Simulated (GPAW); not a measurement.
The system is GaF.

```xyz
2
Lattice="0.0000 2.5770 2.5770 2.5770 0.0000 2.5770 2.5770 2.5770 0.0000" Properties=species:S:1:pos:R:3 pbc="T T T"
Ga    1.2885    1.2885    1.2885
F     0.0000    0.0000    0.0000
```

The cell was built by a generator and needn't be a form met in nature.

Base run:

| Property | Result |
| --- | --- |
| Program | GPAW 26.7.0 |
| Functional | r2SCAN |
| Potentials or basis | GPAW PAW data sets (gpaw-data 1.2.1) |
| Cutoff | 800 eV |
| Basis | pw |
| k mesh | 9 × 9 × 9 |
| Occupations | fermi-dirac, width 0.05 eV |
| Spin | no spin polarisation |

Its results: band gap on the k mesh 1.14 eV, direct; pressure 10.4 GPa.

Task: The run is repeated on the same cell with these changes: functional from r2SCAN to PBE; occupations from fermi-dirac, width 0.05 eV to gaussian, width 0.017 eV. What comes out?

Result: Band gap on the k mesh 0.97 eV, direct; pressure 12.9 GPa.

Caveats: the PAW data sets were made with another functional, which shifts forces and pressure a little (some runs); the mesh misses the band edges, which the band path finds closer together (some runs); an odd mesh through Γ misses points on the zone boundary, where band edges often lie (some runs).

Wall times with 2 atoms in the input: PBE single point, 12 s; r2SCAN band structure, 83 s. They ran on one thread of Arm Neoverse V2. This isn't a like-for-like benchmark. The hosts were shared with other jobs, which can slow a run.
